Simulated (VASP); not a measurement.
# GdSBr: single point with PBE+D3(BJ)+U

The system is GdSBr, a slab with vacuum.

```
Gd S Br
1.0
     4.18088    0.00000    0.00000
    -2.09044    3.54975    0.00000
     0.00000    0.00000   32.00000
Gd S Br
1 1 1
Direct
  0.99935 0.99870 0.50694
  0.33517 0.67034 0.54375
  0.66548 0.33096 0.44931
```

The cell was built by a generator and needn't be a form met in nature.

The cell isn't the ideal one: strain along x +0.020, atoms relaxed.

| Property | Result |
| --- | --- |
| Program | VASP 6.6.1 |
| Task | single point |
| Functional | PBE |
| Dispersion | D3(BJ) |
| Potentials or basis | VASP PAW PBE potentials, release 64 (Gd, S, Br) |
| Cutoff | 520 eV |
| k mesh | 6 × 6 × 1 |
| Occupations | gaussian, width 0.02 eV |
| Spin | collinear spin, typed start |
| Starting moments | [7.66, 0.0, 0.0] μB |
| Hubbard terms | Gd f U = 6.0 eV |
| Dipole correction | yes |
| Further INCAR settings | ALGO = Normal; EDIFF = 1e-06; NBANDS = 26 |

```yaml
Largest_force: 0.019 eV/Å
Band_gap_on_the_k_mesh: 3.51 eV, indirect (least direct gap 3.59 eV)
Net_moment: 7.00 μB per cell
Site_moments: Gd +6.86; S -0.05; Br -0.02 μB
Valence_electrons_inside_the_program's_atomic_spheres: Gd 15.12; S 3.79; Br 4.89
Dispersion_energy_per_atom: -0.206 eV
```

Forces in eV/Å, atoms in the order of the input:
```
Gd   0.000 -0.005 -0.009
S    0.000  0.004  0.018
Br   0.000  0.001 -0.009
```

Levels at points of the mesh, in eV from the valence-band top:
Spin up:
```csv
k point,band 17,band 18,band 19,band 20,band 21,band 22
"(0.00, 0.00, 0.00)",-0.26,-0.18,-0.12,3.79,3.92,4.19
"(0.50, 0.00, 0.00)",-0.89,-0.30,-0.15,3.55,4.95,5.31
"(0.00, 0.50, 0.00)",-0.88,-0.38,-0.15,3.59,5.02,5.32
```
Spin down:
```csv
k point,band 10,band 11,band 12,band 13,band 14,band 15
"(0.00, 0.00, 0.00)",-0.33,-0.24,-0.18,4.45,4.56,4.60
"(0.50, 0.00, 0.00)",-0.87,-0.25,-0.11,3.94,4.82,4.87
"(0.00, 0.50, 0.00)",-0.85,-0.32,-0.11,3.98,4.82,4.86
```

Eigenvalues of the final occupation matrices:
```csv
site,spin,trace,eigenvalues
site 1 f,1,6.94,0.99 0.99 0.99 0.99 0.99 0.99 0.99
site 1 f,2,0.04,0.00 0.00 0.00 0.00 0.01 0.01 0.01
```

It took 14 min on 1 thread of Intel(R) Xeon(R) Platinum 8559C (Emerald Rapids), on a shared host, peak memory 0.93 GiB.

Caveat: spin-orbit coupling is left out, which moves the levels of the heavy elements. The state reached can hang on the start; a lower one may exist.
